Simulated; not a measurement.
All numbers below come from DFT PBE, scalar-relativistic, plane waves, PAW. All cells share a 420 eV cutoff and Γ-centred k meshes spaced at most about 0.3 Å⁻¹ (2π included). No spin polarisation.

Temperature and zero-point effects are left out.

Two relaxed structures of ScAl3As4:

A.

```cif
data_structure
_symmetry_space_group_name_H-M 'P3m1'
_symmetry_Int_Tables_number 156
_cell_length_a 4.0086
_cell_length_b 4.0086
_cell_length_c 13.4120
_cell_angle_alpha 90.000
_cell_angle_beta 90.000
_cell_angle_gamma 120.000
_cell_volume 186.64
loop_
_atom_site_label
_atom_site_type_symbol
_atom_site_symmetry_multiplicity
_atom_site_Wyckoff_symbol
_atom_site_fract_x
_atom_site_fract_y
_atom_site_fract_z
_atom_site_occupancy
Sc1 Sc 1 a 0.00000 0.00000 0.08572 1
Al1 Al 1 a 0.00000 0.00000 0.31813 1
Al2 Al 1 c 0.66667 0.33333 0.56521 1
Al3 Al 1 b 0.33333 0.66667 0.81230 1
As1 As 1 c 0.66667 0.33333 0.23878 1
As2 As 1 a 0.00000 0.00000 0.50101 1
As3 As 1 c 0.66667 0.33333 0.74812 1
As4 As 1 b 0.33333 0.66667 0.99373 1
```

B.

```cif
data_structure
_symmetry_space_group_name_H-M 'I-42m'
_symmetry_Int_Tables_number 121
_cell_length_a 5.8352
_cell_length_b 5.8352
_cell_length_c 11.6704
_cell_angle_alpha 90.000
_cell_angle_beta 90.000
_cell_angle_gamma 90.000
_cell_volume 397.38
loop_
_atom_site_label
_atom_site_type_symbol
_atom_site_symmetry_multiplicity
_atom_site_Wyckoff_symbol
_atom_site_fract_x
_atom_site_fract_y
_atom_site_fract_z
_atom_site_occupancy
Sc1 Sc 2 a 0.00000 0.00000 0.00000 1
Al1 Al 4 d 0.50000 0.00000 0.25000 1
Al2 Al 2 b 0.50000 0.50000 0.00000 1
As1 As 8 i 0.73877 0.26123 0.12950 1
```

**Question.** Which would you expect to be lower, and how large is the difference?

**Answer.** A is lower, by 46 meV/atom. A has space group P3m1 (No. 156), 23.3 Å³/atom and a gap of 0.81 eV on its mesh; B has Sc and Al ordered on zinc blende sites, space group I-42m (No. 121), 24.8 Å³/atom and a gap of 1.61 eV. Counting As atoms around Al and Sc (those within 1.25 times the shortest such distance or 1.15 times the sum of covalent radii, 1.27 where that leaves under three; a plus sign parts nearer from farther groups), A has Sc 3+3, Al 4 and B has Sc 4, Al 4. The denser one is the lower, and pressure would at first widen the difference. Both come from invented guesses.

Kohn–Sham gaps at this level usually fall short of measured ones. Cells relaxed within their symmetry can be saddle points.
